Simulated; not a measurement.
Computed with an electronic-structure code, DFT PBE, scalar-relativistic, plane waves, PAW. All cells share a 420 eV cutoff and Γ-centred k meshes spaced at most about 0.3 Å⁻¹ (about 0.25 or finer for metals, 2π included). No spin polarisation.

All energies are static (0 K, no zero-point motion).

Question: Which of these relaxed structures of Cd3TeO2 is the lowest in energy?
A.

```
CELL_PARAMETERS angstrom
6.12994 0.00000 0.00000
0.00000 6.12994 0.00000
0.00000 0.00000 6.12994
ATOMIC_POSITIONS crystal
Cd 0.00000 0.50000 0.50000
Cd 0.50000 0.00000 0.50000
Cd 0.50000 0.50000 0.00000
Cd 0.00000 0.50000 0.00000
Cd 0.50000 0.00000 0.00000
Cd 0.00000 0.00000 0.50000
Te 0.00000 0.00000 0.00000
Te 0.50000 0.50000 0.50000
O 0.25000 0.25000 0.25000
O 0.75000 0.75000 0.25000
O 0.75000 0.25000 0.75000
O 0.25000 0.75000 0.75000
```

B.

```
CELL_PARAMETERS angstrom
1.91084 -7.20977 0.00000
1.91084 7.20977 0.00000
0.00000 0.00000 4.56479
ATOMIC_POSITIONS crystal
Cd 0.50000 0.50000 0.50000
Cd 0.32471 0.67529 0.00000
Cd 0.67529 0.32471 0.00000
Te 0.00000 0.00000 0.00000
O 0.09461 0.90539 0.50000
O 0.90539 0.09461 0.50000
```

C.

```
CELL_PARAMETERS angstrom
3.33126 1.92330 4.82811
-3.33126 1.92330 4.82811
0.00000 -3.84661 4.82811
ATOMIC_POSITIONS crystal
Cd 0.50000 0.00000 0.00000
Cd 0.00000 0.50000 0.00000
Cd 0.00000 0.00000 0.50000
Te 0.00000 0.00000 0.00000
O 0.23156 0.23156 0.23156
O 0.76844 0.76844 0.76844
```

Answer: C. The next of these, B, lies 0.45 eV/atom higher. Forms: C R-3m; B Cmmm; A Pn-3m. All come from invented guesses. The lowest form computed isn't among them: it has space group P6/mmm (No. 191), 18.4 Å³/atom and lies 41 meV/atom below the best shown.

These runs have no spin–orbit coupling, which can matter for Te. Cells relaxed within their symmetry can be saddle points. Some candidate types were left out of the draw beforehand, so a known form may be missing.
